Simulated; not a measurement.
A trial cell of PtF2, before relaxation:

```cif
data_structure
_symmetry_space_group_name_H-M 'P 1'
_symmetry_Int_Tables_number 1
_cell_length_a 4.0810
_cell_length_b 4.0810
_cell_length_c 5.8346
_cell_angle_alpha 109.893
_cell_angle_beta 109.893
_cell_angle_gamma 90.013
_cell_volume 85.18
loop_
_atom_site_label
_atom_site_type_symbol
_atom_site_fract_x
_atom_site_fract_y
_atom_site_fract_z
_atom_site_occupancy
Pt1 Pt 0.13411 0.86589 0.25000 1
Pt2 Pt 0.86589 0.13411 0.75000 1
F1 F 0.33122 0.08876 0.66715 1
F2 F 0.66878 0.91124 0.33285 1
F3 F 0.91124 0.66878 0.83285 1
F4 F 0.08876 0.33122 0.16715 1
```

Level of theory: DFT PBE, scalar-relativistic, plane waves, PAW. Cutoff 420 eV, Gaussian smearing, Γ-centred meshes. Cell and atoms relax first on a coarse mesh, the cell is then made exact in the group found at 0.06 to 0.08 Å, and last on a converged mesh; the steps can't lower the symmetry of their start. No spin polarisation.

A guess keeps its type if space group and coordination stay and the shape of the cell changes little (axis ratios within about 15 %, angles within 6°); the volume may change.

**Question.** Does it keep its structure type, or change into something else?

**Answer.** It doesn't keep its type. The symmetry goes from C2/c (No. 15) to Cmcm (No. 63). The volume per atom grows by 8.2 %, from 14.2 to 15.4 Å³. The shortest distance goes from 2.06 Å (Pt–F) to 2.05 Å (Pt–F). Counting neighbours within 15 % of an atom's shortest distance, the start has F 3, Pt 6 and the end F 2, Pt 4. In detail, at the end around Pt lie 4 F at 2.05 Å; F is surrounded by 2 Pt at 2.05 Å.

```
CELL_PARAMETERS angstrom
2.95100 -2.81884 0.00000
2.95100 2.81884 0.00000
0.00000 0.00000 5.53759
ATOMIC_POSITIONS crystal
Pt 0.01360 0.98640 0.25000
Pt 0.98640 0.01360 0.75000
F 0.48339 0.06180 0.75000
F 0.51661 0.93820 0.25000
F 0.93820 0.51661 0.75000
F 0.06180 0.48339 0.25000
```

Formation energies are uncorrected and refer to the elements' standard structures at the same level (F₂ as a molecule).

**Question.** At what energy does it end?

**Answer.** −0.84 eV/atom.

The last run used an 8×8×6 mesh (in the run's order of axes) for its 6-atom cell and Gaussian smearing of 0.10 eV. The end has C2/c (No. 15) at a tolerance of 0.01 Å; the cell shown is made exact in the group found at 0.05 Å. These runs have no spin–orbit coupling, which can matter for Pt. Symmetry constrained the relaxation, so the result can be a saddle point. Another cell of the same search, in Cmce, lies 62 meV/atom lower, so this cell isn't the stable form at this level.

Timing: 6 of the runs behind this (inputs of 6 atoms; 1 unconverged or failed) lasted 18 s to 2.8 min of wall time each (median 48 s), on one thread of Intel Xeon Platinum 8259CL (Skylake/Cascade Lake). For example: PBE single point (2 runs), 18 to 20 s each; PBE cell relaxation (3 runs), 57 s to 2.8 min each. Launch command: `dft run input.yaml --threads 1 --pin off --max-ram 2560MiB --backend cpu --events-out ev --progress --plain --runs-dir out`. This isn't a like-for-like benchmark. The hosts were shared, and the program was a development build.
